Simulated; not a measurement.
⁵⁷Fe Mössbauer parameters in FePO4

Cell: a diffraction structure from the COD, ions relaxed with PBE at fixed cell.

```xyz
18
Lattice="5.0270 0.0000 0.0000 -2.5135 4.3535 0.0000 0.0000 0.0000 11.2340" Properties=species:S:1:pos:R:3 pbc="T T T"
Fe    2.2770    0.0000    3.7447
Fe   -1.1385    1.9719    7.4893
Fe    1.3750    2.3816    0.0000
P     2.2684    0.0000    9.3617
P    -1.1342    1.9645    1.8723
P     1.3793    2.3890    5.6170
O     1.2633    1.4118    4.4194
O     3.1727    0.3882    8.1641
O     3.1045    2.5536    0.6748
O     0.5910    1.7999    6.8146
O    -1.2502    2.9417    3.0699
O     0.6592    3.9653   10.5592
O     1.3588    1.1750    9.7918
O     3.3300    0.5893    2.3025
O     2.8517    2.5892    6.0472
O     0.3382    1.7643    1.4422
O    -1.1547    3.1785    8.9315
O     0.8165    3.7642    5.1868
```

Atoms are numbered from 1 in the order listed; like atoms form one site, named after its first atom.

Computed with an electronic-structure code: DFT, PBE+U (U = 4.0 eV on Fe d), plane waves and PAW, scalar-relativistic, collinear spin, 420 eV cutoff, Γ-centred 6×6×2 k-points, Fermi–Dirac smearing 0.02 eV. Start moments as typed (μB): 5 5 -5 0 0 0 0 0 0 0 0 0 0 0 0 0 0 0 by atom. The program fits them to the shells of the files, so those used differ somewhat.

Isomer shifts (against α-Fe) follow from the electron density at the nucleus, δ = α(ρ − ρ₀), with α = -0.366 mm s⁻¹ a₀³ and ρ₀ = 14904.00 a₀⁻³ from a line fitted to 10 measured compounds at this level of theory (rms miss 0.11 mm/s). ΔE_Q = ½eQV_zz(1 + η²/3)^½ with Q = 0.160 b for the 14.4 keV state. B_c is the Fermi-contact field along the atom's own moment; orbital and dipolar fields are not included.

(1) What would the ⁵⁷Fe spectrum's parameters be?

Answers

(1) 

```
site  atoms         first shell  ρ − ρ₀ (a₀⁻³)  δ (mm/s)  ΔE_Q (mm/s)     η  |m| (μB)  B_c (T)
 Fe1   1, 2  4 O at 1.86–1.88 Å          -0.76      0.28         0.52  0.33      3.76    -31.5
 Fe3      3  4 O at 1.86–1.88 Å          -0.77      0.28         0.52  0.31      3.76    -31.8
```

The shifts of Fe1, Fe3 are typical of high-spin Fe(III).

With these PAW files V_zz is typically within 2 to 3 % of all-electron values, but misses above 10 % occur on Fe. The magnetic order is the one that the run reached from its start moments, not necessarily the measured one. Semilocal functionals underestimate the core's spin polarisation, so contact fields of ionic iron come out too small in magnitude.

The run behind this (18 atoms in its input) took 42 s on 4 threads of Intel Xeon 6975P-C (Granite Rapids), with a peak memory of 1.5 GiB. Launch command: `dft run input.yaml --threads 4 --pin off --max-ram 10240MiB --backend cpu --events-out ev --progress --plain --runs-dir out`. The host was shared with other jobs. The program was a development build.
